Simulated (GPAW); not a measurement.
# Settings that the conductance of a C4 chain between two Sb chains needs, part 3 of 5

How do the numerical settings move the conductance of a C4 chain between two Sb chains?

GPAW 26.7.0; GPAW LCAO, PAW setups; Landauer transmission from Green's functions with principal layers (ASE), zero bias.

So far, transmission at the Fermi level (one spin): step 2 (the reference run) 1.72; step 9 (density threshold: conv = 0.1) 1.74; step 10 (varying the density threshold: conv = 0.01) 1.74; step 11 (varying the density threshold: conv = 0.001) 1.72; step 14 (another cell) 1.72.

## Step 15: Varying the width of the vacuum box, box 6 × 6 Å

The cell differs from the one that the last finished run ended in (a 5.000 → 6.000 Å, b 5.000 → 6.000 Å).

Input file run.py:

```python
import json
import numpy as np
from ase import Atoms
from ase.transport.calculators import TransportCalculator
from gpaw import GPAW, FermiDirac
from gpaw.lcao.tools import get_lcao_hamiltonian
from scipy.linalg import eigh

# The junction with lead layers at both ends, along the third cell vector
device = Atoms(
    ['Sb', 'Sb', 'Sb', 'Sb', 'C', 'C', 'C', 'C', 'Sb', 'Sb', 'Sb', 'Sb'],
    positions=[
        [3.00000, 3.00000, 1.37500],
        [3.00000, 3.00000, 4.12500],
        [3.00000, 3.00000, 6.87500],
        [3.00000, 3.00000, 9.62500],
        [3.00000, 3.00000, 11.59500],
        [3.00000, 3.00000, 12.82500],
        [3.00000, 3.00000, 14.16500],
        [3.00000, 3.00000, 15.39500],
        [3.00000, 3.00000, 17.36500],
        [3.00000, 3.00000, 20.11500],
        [3.00000, 3.00000, 22.86500],
        [3.00000, 3.00000, 25.61500]],
    cell=[[6.0, 0.0, 0.0], [0.0, 6.0, 0.0], [0.0, 0.0, 26.99]],
    pbc=True)

# One principal layer of the lead: the first 2 atoms of the device
lead = Atoms(
    ['Sb', 'Sb'],
    positions=[
        [3.00000, 3.00000, 1.37500],
        [3.00000, 3.00000, 4.12500]],
    cell=[[6.0, 0.0, 0.0], [0.0, 6.0, 0.0], [0.0, 0.0, 5.5]],
    pbc=True)

settings = dict(mode='lcao', basis='szp(dzp)', xc='PBE', h=0.2,
                occupations=FermiDirac(0.1), maxiter=250,
                mixer=dict(beta=0.1, nmaxold=8, weight=100.0),
                convergence=dict(density=0.0001))
energies = np.arange(-2, 2 + 1e-9, 0.05)
eta = 0.0001
n1, n2 = 1, 1
# k and -k transmit alike, so half of the mesh across the current serves
mesh = [(i, j) for i in range(n1) for j in range(n2) if (i, j) <= (-i % n1, -j % n2)]
weights = np.array([1 if (i, j) == (-i % n1, -j % n2) else 2 for i, j in mesh]) / (n1 * n2)

# [... helper functions left out ...]
fermi_lead = ground_state(lead, (1, 1, 20), 'lead.txt')
fermi_device = ground_state(device, (1, 1, 3), 'device.txt')
# [... loop over the mesh left out, but for ...]
        # Shift the lead onto the potential of the device's first layer
        shift = ((H[:, 0, 0] - H0[:, 0, 0]) / S0[0, 0]).real.mean()
# [...]
kT = 8.617333e-5 * 200
bias = [0.1, 0.2, 0.5, 1.0, 1.5, 2.0]
# [... integrals and printing left out ...]
```

Run with:

```
OMP_NUM_THREADS=1 OPENBLAS_NUM_THREADS=2 python run.py
```

What it wrote:

```text
basis functions: device 148, principal layer 28
Fermi level: lead -1.2946 eV, device -1.8510 eV; lead shifted by -0.0800 eV
largest coupling past the next layer 7.83e-05 eV, largest misfit of the first layer 0.095 eV
  E-E_F (eV)   T (one spin)  [channel counts left out]
    -2.000    4.2643e-04
    -1.950    4.2684e-04
    -1.900    4.2737e-04
    -1.850    4.2800e-04
    -1.800    4.2875e-04
    -1.750    4.2960e-04
    -1.700    4.3056e-04
    -1.650    4.3218e-04
    -1.600    2.6724e-02
    -1.550    8.4820e-02
    -1.500    1.8540e-01
    -1.450    3.2202e-01
    -1.400    4.6756e-01
    -1.350    5.9311e-01
    -1.300    6.8598e-01
    -1.250    7.4907e-01
[...]
1.650    8.1255e-01
     1.700    7.3373e-01
     1.750    6.3457e-01
     1.800    5.0113e-01
     1.850    3.0611e-01
     1.900    7.7371e-04
     1.950    7.7612e-04
     2.000    7.8649e-04
conductance at 200 K: 1.7231 G0 a cell; thermopower -0.7436 uV/K
current from the zero-bias T(E) at 0.1 V: 13.347 uA
current from the zero-bias T(E) at 0.2 V: 26.673 uA
current from the zero-bias T(E) at 0.5 V: 66.306 uA
current from the zero-bias T(E) at 1.0 V: 129.77 uA
current from the zero-bias T(E) at 1.5 V: 187.29 uA
current from the zero-bias T(E) at 2.0 V: 237.03 uA
```

Elapsed: 17 s, on 2 threads of Intel Xeon 6975P-C (Granite Rapids), shared host; peak memory 0.51 GiB.

Numbers from this step:

```yaml
conductance: 1.723 G₀
largest_coupling_past_the_next_principal_layer: 7.83e-5 eV
largest_misfit_of_the_first_principal_layer: 0.09490 eV
shift_that_aligns_the_lead: -0.08000 eV
transmission_at_the_fermi_level_one_spin: 1.724
```

One spin. Table of transmission, zone mean by energy, zero at the Fermi level:

```
energy (eV)  transmission, zone mean
      -2.00                   4.3e-4
      -1.85                   4.3e-4
      -1.70                   4.3e-4
      -1.60                   0.0267
      -1.45                    0.322
      -1.30                    0.686
      -1.15                    0.823
      -1.05                    0.880
      -0.90                    0.990
      -0.75                     1.14
      -0.60                     1.31
      -0.50                     1.42
      -0.35                     1.55
      -0.20                     1.65
      -0.05                     1.71
       0.00                     1.72
       0.05                     1.74
       0.20                     1.76
       0.25                     1.76
       0.35                     1.76
       0.50                     1.73
       0.60                     1.70
       0.75                     1.63
       0.90                     1.54
       1.05                     1.41
       1.15                     1.33
       1.30                     1.19
       1.45                     1.04
       1.60                    0.879
       1.70                    0.734
       1.85                    0.306
       2.00                   7.9e-4
```

Not self-consistent under bias; the bias window is split evenly. Current through one cell, from the zero-bias transmission against bias:

```
bias (V)  current through one cell, from the zero-bias transmission (μA)
   0.100                                                            13.3
   0.200                                                            26.7
   0.500                                                            66.3
   1.000                                                             130
   1.500                                                             187
   2.000                                                             237
```

The conductance equals that of the base run to 0.2 %.

## Step 16: Varying the width of the vacuum box, box 7.5 × 7.5 Å

The cell differs from the one that the last finished run ended in (a 6.000 → 7.500 Å, b 6.000 → 7.500 Å).

Changes to run.py since step 15:

```diff
@@ -12,15 +12,15 @@
     positions=[
-        [3.00000, 3.00000, 1.37500],
-        [3.00000, 3.00000, 4.12500],
-        [3.00000, 3.00000, 6.87500],
-        [3.00000, 3.00000, 9.62500],
-        [3.00000, 3.00000, 11.59500],
-        [3.00000, 3.00000, 12.82500],
-        [3.00000, 3.00000, 14.16500],
-        [3.00000, 3.00000, 15.39500],
-        [3.00000, 3.00000, 17.36500],
-        [3.00000, 3.00000, 20.11500],
-        [3.00000, 3.00000, 22.86500],
-        [3.00000, 3.00000, 25.61500]],
-    cell=[[6.0, 0.0, 0.0], [0.0, 6.0, 0.0], [0.0, 0.0, 26.99]],
+        [3.75000, 3.75000, 1.37500],
+        [3.75000, 3.75000, 4.12500],
+        [3.75000, 3.75000, 6.87500],
+        [3.75000, 3.75000, 9.62500],
+        [3.75000, 3.75000, 11.59500],
+        [3.75000, 3.75000, 12.82500],
+        [3.75000, 3.75000, 14.16500],
+        [3.75000, 3.75000, 15.39500],
+        [3.75000, 3.75000, 17.36500],
+        [3.75000, 3.75000, 20.11500],
+        [3.75000, 3.75000, 22.86500],
+        [3.75000, 3.75000, 25.61500]],
+    cell=[[7.5, 0.0, 0.0], [0.0, 7.5, 0.0], [0.0, 0.0, 26.99]],
     pbc=True)
@@ -31,5 +31,5 @@
     positions=[
-        [3.00000, 3.00000, 1.37500],
-        [3.00000, 3.00000, 4.12500]],
-    cell=[[6.0, 0.0, 0.0], [0.0, 6.0, 0.0], [0.0, 0.0, 5.5]],
+        [3.75000, 3.75000, 1.37500],
+        [3.75000, 3.75000, 4.12500]],
+    cell=[[7.5, 0.0, 0.0], [0.0, 7.5, 0.0], [0.0, 0.0, 5.5]],
     pbc=True)
```

What it wrote:

```text
basis functions: device 148, principal layer 28
Fermi level: lead -2.6628 eV, device -3.1087 eV; lead shifted by -0.0688 eV
largest coupling past the next layer 7.83e-05 eV, largest misfit of the first layer 0.095 eV
  E-E_F (eV)   T (one spin)  [channel counts left out]
    -2.000    4.2268e-04
    -1.950    4.2329e-04
    -1.900    4.2400e-04
[...]
1.950    7.7945e-04
     2.000    7.8744e-04
conductance at 200 K: 1.7157 G0 a cell; thermopower -0.6782 uV/K
current from the zero-bias T(E) at 0.1 V: 13.29 uA
current from the zero-bias T(E) at 0.2 V: 26.559 uA
current from the zero-bias T(E) at 0.5 V: 66.023 uA
current from the zero-bias T(E) at 1.0 V: 129.23 uA
current from the zero-bias T(E) at 1.5 V: 186.48 uA
current from the zero-bias T(E) at 2.0 V: 235.9 uA
```

Wall time 18 s (2 threads); peak memory 0.67 GiB.

The conductance, 1.72 G₀, lies 0.2 % below that of the base run.

## Step 17: Varying the width of the vacuum box, box 11 × 11 Å

The cell differs from the one that the last finished run ended in (a 7.500 → 11.000 Å, b 7.500 → 11.000 Å).

Changes to run.py since step 16:

```diff
@@ -12,15 +12,15 @@
     positions=[
-        [3.75000, 3.75000, 1.37500],
-        [3.75000, 3.75000, 4.12500],
-        [3.75000, 3.75000, 6.87500],
-        [3.75000, 3.75000, 9.62500],
-        [3.75000, 3.75000, 11.59500],
-        [3.75000, 3.75000, 12.82500],
-        [3.75000, 3.75000, 14.16500],
-        [3.75000, 3.75000, 15.39500],
-        [3.75000, 3.75000, 17.36500],
-        [3.75000, 3.75000, 20.11500],
-        [3.75000, 3.75000, 22.86500],
-        [3.75000, 3.75000, 25.61500]],
-    cell=[[7.5, 0.0, 0.0], [0.0, 7.5, 0.0], [0.0, 0.0, 26.99]],
+        [5.50000, 5.50000, 1.37500],
+        [5.50000, 5.50000, 4.12500],
+        [5.50000, 5.50000, 6.87500],
+        [5.50000, 5.50000, 9.62500],
+        [5.50000, 5.50000, 11.59500],
+        [5.50000, 5.50000, 12.82500],
+        [5.50000, 5.50000, 14.16500],
+        [5.50000, 5.50000, 15.39500],
+        [5.50000, 5.50000, 17.36500],
+        [5.50000, 5.50000, 20.11500],
+        [5.50000, 5.50000, 22.86500],
+        [5.50000, 5.50000, 25.61500]],
+    cell=[[11.0, 0.0, 0.0], [0.0, 11.0, 0.0], [0.0, 0.0, 26.99]],
     pbc=True)
@@ -31,5 +31,5 @@
     positions=[
-        [3.75000, 3.75000, 1.37500],
-        [3.75000, 3.75000, 4.12500]],
-    cell=[[7.5, 0.0, 0.0], [0.0, 7.5, 0.0], [0.0, 0.0, 5.5]],
+        [5.50000, 5.50000, 1.37500],
+        [5.50000, 5.50000, 4.12500]],
+    cell=[[11.0, 0.0, 0.0], [0.0, 11.0, 0.0], [0.0, 0.0, 5.5]],
     pbc=True)
```

What it wrote:

```text
basis functions: device 148, principal layer 28
Fermi level: lead -3.8217 eV, device -4.1806 eV; lead shifted by -0.0723 eV
largest coupling past the next layer 7.83e-05 eV, largest misfit of the first layer 0.086 eV
  E-E_F (eV)   T (one spin)  channels
    -2.000    4.2997e-04    1.0000
    -1.950    4.3065e-04    1.0000
    -1.900    4.3143e-04    1.0000
[...]
1.950    7.9266e-04    1.0000
     2.000    8.0086e-04    1.0000
conductance at 200 K: 1.7209 G0 a cell; thermopower -0.595 uV/K
current from the zero-bias T(E) at 0.1 V: 13.331 uA
current from the zero-bias T(E) at 0.2 V: 26.644 uA
current from the zero-bias T(E) at 0.5 V: 66.29 uA
current from the zero-bias T(E) at 1.0 V: 130.02 uA
current from the zero-bias T(E) at 1.5 V: 187.89 uA
current from the zero-bias T(E) at 2.0 V: 237.59 uA
```

Elapsed: 35 s, on 2 threads; peak memory 1.2 GiB.

The conductance equals that of the base run to 0.2 %.

## Step 18: Width of the vacuum box, box 13 × 13 Å

The cell differs from the one that the last finished run ended in (a 11.000 → 13.000 Å, b 11.000 → 13.000 Å).

Changes to run.py since step 17:

```diff
@@ -12,15 +12,15 @@
     positions=[
-        [5.50000, 5.50000, 1.37500],
-        [5.50000, 5.50000, 4.12500],
-        [5.50000, 5.50000, 6.87500],
-        [5.50000, 5.50000, 9.62500],
-        [5.50000, 5.50000, 11.59500],
-        [5.50000, 5.50000, 12.82500],
-        [5.50000, 5.50000, 14.16500],
-        [5.50000, 5.50000, 15.39500],
-        [5.50000, 5.50000, 17.36500],
-        [5.50000, 5.50000, 20.11500],
-        [5.50000, 5.50000, 22.86500],
-        [5.50000, 5.50000, 25.61500]],
-    cell=[[11.0, 0.0, 0.0], [0.0, 11.0, 0.0], [0.0, 0.0, 26.99]],
+        [6.50000, 6.50000, 1.37500],
+        [6.50000, 6.50000, 4.12500],
+        [6.50000, 6.50000, 6.87500],
+        [6.50000, 6.50000, 9.62500],
+        [6.50000, 6.50000, 11.59500],
+        [6.50000, 6.50000, 12.82500],
+        [6.50000, 6.50000, 14.16500],
+        [6.50000, 6.50000, 15.39500],
+        [6.50000, 6.50000, 17.36500],
+        [6.50000, 6.50000, 20.11500],
+        [6.50000, 6.50000, 22.86500],
+        [6.50000, 6.50000, 25.61500]],
+    cell=[[13.0, 0.0, 0.0], [0.0, 13.0, 0.0], [0.0, 0.0, 26.99]],
     pbc=True)
@@ -31,5 +31,5 @@
     positions=[
-        [5.50000, 5.50000, 1.37500],
-        [5.50000, 5.50000, 4.12500]],
-    cell=[[11.0, 0.0, 0.0], [0.0, 11.0, 0.0], [0.0, 0.0, 5.5]],
+        [6.50000, 6.50000, 1.37500],
+        [6.50000, 6.50000, 4.12500]],
+    cell=[[13.0, 0.0, 0.0], [0.0, 13.0, 0.0], [0.0, 0.0, 5.5]],
     pbc=True)
```

What it wrote:

```text
basis functions: device 148, principal layer 28
Fermi level: lead -4.1067 eV, device -4.4447 eV; lead shifted by -0.0712 eV
largest coupling past the next layer 7.83e-05 eV, largest misfit of the first layer 0.083 eV
  E-E_F (eV)   T (one spin)  channels
    -2.000    4.3119e-04    1.0000
    -1.950    4.3192e-04    1.0000
    -1.900    4.3274e-04    1.0000
[...]
1.950    7.9633e-04    1.0000
     2.000    8.0442e-04    1.0000
conductance at 200 K: 1.7208 G0 a cell; thermopower -0.5572 uV/K
current from the zero-bias T(E) at 0.1 V: 13.33 uA
current from the zero-bias T(E) at 0.2 V: 26.644 uA
current from the zero-bias T(E) at 0.5 V: 66.316 uA
current from the zero-bias T(E) at 1.0 V: 130.21 uA
current from the zero-bias T(E) at 1.5 V: 188.28 uA
current from the zero-bias T(E) at 2.0 V: 238.04 uA
```

Run time: 47 s. Hardware: 2 threads; peak memory 1.4 GiB.

The conductance equals that of the base run to 0.2 %.

## Step 19: Convergence in the width of the vacuum box

The runs and the base run on one axis.

This step: convergence of the conductance (GPAW 26.7.0).

The conductance by width of the vacuum box:

```
width of the vacuum box (Å)  conductance (G₀)
                       5.00              1.72
                       6.00              1.72
                       7.50              1.72
                       9.00              1.72
                      11.00              1.72
                      13.00              1.72
```

(Continued in part 4 of 5.)

[Logs are printed without paths, hosts, clocks, repeated set-up lines and the standing remarks that a program may print on its own settings, such as how far it seeks lower states.]

[Hosts, paths, dates, database ids (printed as entryN), source tags and the programs' standing remarks are cut or masked in the printed files.]
